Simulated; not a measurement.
Theory: DFT PBE, scalar-relativistic, plane waves, PAW. Settings: cutoff 420 eV, Γ-centred meshes spaced at most about 0.3 Å⁻¹, and about 0.25 Å⁻¹ or finer for metals (2π included), Gaussian smearing. No spin polarisation.

All energies are static (0 K, no zero-point motion).

Question: Which of these relaxed structures of Ge3N is the lowest in energy?
A.

Space group R32:H (No. 155). a = 5.284 Å, b = 5.284 Å, c = 8.276 Å, α = 90.00°, β = 90.00°, γ = 120.00°
```tsv
atom	site	symmetry	x	y	z
Ge	9e	.2	0.3333	0.3516	0.1667
N	3a	32	0.0000	0.0000	0.0000
```

B.

Space group P6/mmm (No. 191). a = 4.778 Å, b = 4.778 Å, c = 3.809 Å, α = 90.00°, β = 90.00°, γ = 120.00°
```json
{"atom": "Ge", "site": "1b", "symmetry": "6/mmm", "x": "0.0000", "y": "0.0000", "z": "0.5000"}
{"atom": "Ge", "site": "2c", "symmetry": "-6m2", "x": "0.3333", "y": "0.6667", "z": "0.0000"}
{"atom": "N", "site": "1a", "symmetry": "6/mmm", "x": "0.0000", "y": "0.0000", "z": "0.0000"}
```

C.

Space group Fm-3m (No. 225). a = 6.287 Å, b = 6.287 Å, c = 6.287 Å, α = 90.00°, β = 90.00°, γ = 90.00°
```json
{"atom": "Ge", "site": "4a", "symmetry": "m-3m", "x": "0.0000", "y": "0.0000", "z": "0.0000"}
{"atom": "Ge", "site": "8c", "symmetry": "-43m", "x": "0.2500", "y": "0.7500", "z": "0.7500"}
{"atom": "N", "site": "4b", "symmetry": "m-3m", "x": "0.5000", "y": "0.0000", "z": "0.0000"}
```

D.

Space group Pm-3m (No. 221). a = 3.985 Å, b = 3.985 Å, c = 3.985 Å, α = 90.00°, β = 90.00°, γ = 90.00°
```
atom  site  symmetry       x       y       z
  Ge    3c    4/mm.m  0.5000  0.5000  0.0000
   N    1a      m-3m  0.0000  0.0000  0.0000
```

Answer: A. The next of these, B, lies 280 meV/atom higher. Forms: A R32; B P6/mmm; D Cu3Au (L1_2) type, Pm-3m; C BiF3 (D0_3) type, Fm-3m. Counting Ge atoms around N (those within 1.25 times the shortest such distance or 1.15 times the sum of covalent radii, 1.27 where that leaves under three; a plus sign parts nearer from farther groups; the shortest distance is added where it exceeds 1.18 times the sum of covalent radii): A has N 6 from 2.3 Å; B has N 2; D has N 12 from 2.8 Å; C has N 8+6 from 2.7 Å. All come from invented guesses. The lowest form computed isn't among them: it has space group P-4m2 (No. 115), 17.9 Å³/atom and lies 0.33 eV/atom below the best shown. Even the lowest of the cells shown lies +0.74 eV/atom against the elements.

For metals, differences of a few meV/atom aren't resolved. Weakly bound directions are ill-defined at this level, which has no dispersion term (P6/mmm), and this can change margins and order among such cells. In R32, P6/mmm, Pm-3m, Fm-3m an odd number of electrons in the primitive cell allows no gap without spin; a larger cell or a magnetic state could open one. Cells relaxed within their symmetry can be saddle points. Some types were kept out of the candidates beforehand, so the set may lack a known form.
